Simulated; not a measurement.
Method: DFT PBE, scalar-relativistic, plane waves, PAW. All cells share a 420 eV cutoff and Γ-centred k meshes spaced about 0.3 Å⁻¹ or finer (0.25 for metals, 2π included). No spin polarisation.

Temperature and zero-point effects are left out.

Compare these two cells of Li6ZrN, each relaxed at this level.

A. Space group I4/mmm (No. 139), tetragonal, a = 3.159 Å, c = 27.982 Å. Around Li on its first site lie 1 N at 2.07 Å, 4 Li at 2.90 Å, 4 Zr at 3.05 Å and 4 Li at 3.16 Å; around Li on its second site lie 12 Li at 3.03–3.16 Å; Li on its third site is surrounded by 12 Li at 2.90–3.16 Å; around Zr lie 4 N at 2.23 Å, 8 Li at 3.05 Å and 4 Zr at 3.16 Å; N has 2 Li at 2.07 Å and 4 Zr at 2.23 Å.

B. Space group I4/mmm (No. 139), tetragonal, a = 7.576 Å, c = 4.458 Å. Li on a site of symmetry m2m has 1 N at 1.95 Å, 4 Li at 2.66–2.76 Å, 2 Zr at 2.96 Å and 4 Li at 2.99 Å; Li on a site of symmetry -4m2 is surrounded by 2 Li at 2.23 Å; Zr is surrounded by 2 N at 2.23 Å, 8 Li at 2.96 Å and 4 Li at 3.40 Å; N has 4 Li at 1.95 Å and 2 Zr at 2.23 Å.

Question: Which form is favoured at zero pressure, and by what margin per atom?

Answer: A is lower, by 258 meV/atom. A has space group I4/mmm (No. 139), 17.5 Å³/atom and no gap on its mesh; B has space group I4/mmm (No. 139), 16.0 Å³/atom and no gap. Counting Li or Zr atoms around N (for each partner element, those within 1.25 times its shortest distance or 1.15 times the sum of covalent radii, where it is the nearest in units of that sum or under 1.3; a plus sign parts groups by distance over the sum of covalent radii), A has N 4+2 and B has N 6. The lower one is the more open, so pressure narrows the difference. Both come from trial cells of a structure search, whose lowest cell (P4/nmm, 18.0 Å³/atom) lies 54 meV/atom below the lower of the two.

Trial moments fell under 0.15 μB along the way in I4/mmm; another start might hold them. Cells relaxed within their symmetry can be saddle points. Some types were kept out of the candidates beforehand, so the set may lack a known form.

Wall times, where recorded: PBE single point (2 runs, 8 atoms), 12 to 49 s each; PBE cell relaxation (3 runs, 8 to 16 atoms), 37 s to 6.3 min each. They ran on one thread of Intel Xeon Platinum 8259CL (Skylake/Cascade Lake). Launch command: `dft run input.yaml --threads 1 --pin off --max-ram 2560MiB --backend cpu --events-out ev --progress --plain --runs-dir out`. The times give a sense of scale, and aren't a controlled comparison. The hosts were shared, and the program was a development build.
